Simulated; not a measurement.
The guess for Si7B was proposed by analogy with related compounds (R-3m, No. 166). Its size is a guess.

```xyz
16
Lattice="3.7250 2.1506 6.0867 -3.7250 2.1506 6.0867 0.0000 -4.3013 6.0867" Properties=species:S:1:pos:R:3 pbc="T T T"
Si   -1.8621    1.0751    4.1845
Si    0.0000   -2.1502    4.1845
Si    1.8621    1.0751    4.1845
Si    1.8625    1.0753   11.0321
Si   -1.8625    1.0753   11.0321
Si    0.0000   -2.1506   11.0321
Si    0.0000    0.0000   10.2713
Si    0.0000    2.1502   14.0755
Si    1.8621   -1.0751   14.0755
Si   -1.8621   -1.0751   14.0755
Si   -1.8625   -1.0753    7.2279
Si    1.8625   -1.0753    7.2279
Si    0.0000    2.1506    7.2279
Si    0.0000    0.0000    7.9888
B     0.0000    0.0000   16.9818
B     0.0000    0.0000    1.2782
```

All numbers below come from DFT PBE, scalar-relativistic, plane waves, PAW. Cutoff 420 eV, Gaussian smearing, Γ-centred meshes. Cell and atoms relax first on a coarse mesh, the cell is then made exact in the group found at 0.06 to 0.08 Å, and last on a converged mesh; the steps can't lower the symmetry of their start. No spin polarisation.

A guess keeps its type if space group and coordination stay and the shape of the cell changes little (axis ratios within about 15 %, angles within 6°); the volume may change.

Task: Does this structure survive the relaxation?

Result: It keeps its type. The symmetry stays R-3m (No. 166). The volume per atom stays near 18.2 Å³. The shortest distance goes from 2.24 Å (Si–B) to 1.87 Å (B–B). The ratio c/a of the conventional cell changes by a factor of 0.99. Counting neighbours within 15 % of an atom's shortest distance, the start has B 4, Si 4 and the end B 4, Si 4.

The last run used a 6×6×6 mesh for its 16-atom cell and Gaussian smearing of 0.10 eV. A structure relaxed within its symmetry needn't be a true minimum. Another cell of the same search, in P-43m, lies 50 meV/atom lower, so this cell isn't the stable form at this level.

Cost: 3 of the runs behind this (PBE cell relaxation; inputs of 8 to 16 atoms) took 11 to 51 s of wall time each, on one thread of AMD EPYC 9R45 (Zen 5). Launch command: `dft run input.yaml --threads 1 --pin off --max-ram 2560MiB --backend cpu --events-out ev --progress --plain --runs-dir out`. The hosts were shared with other jobs. The program was a development build.
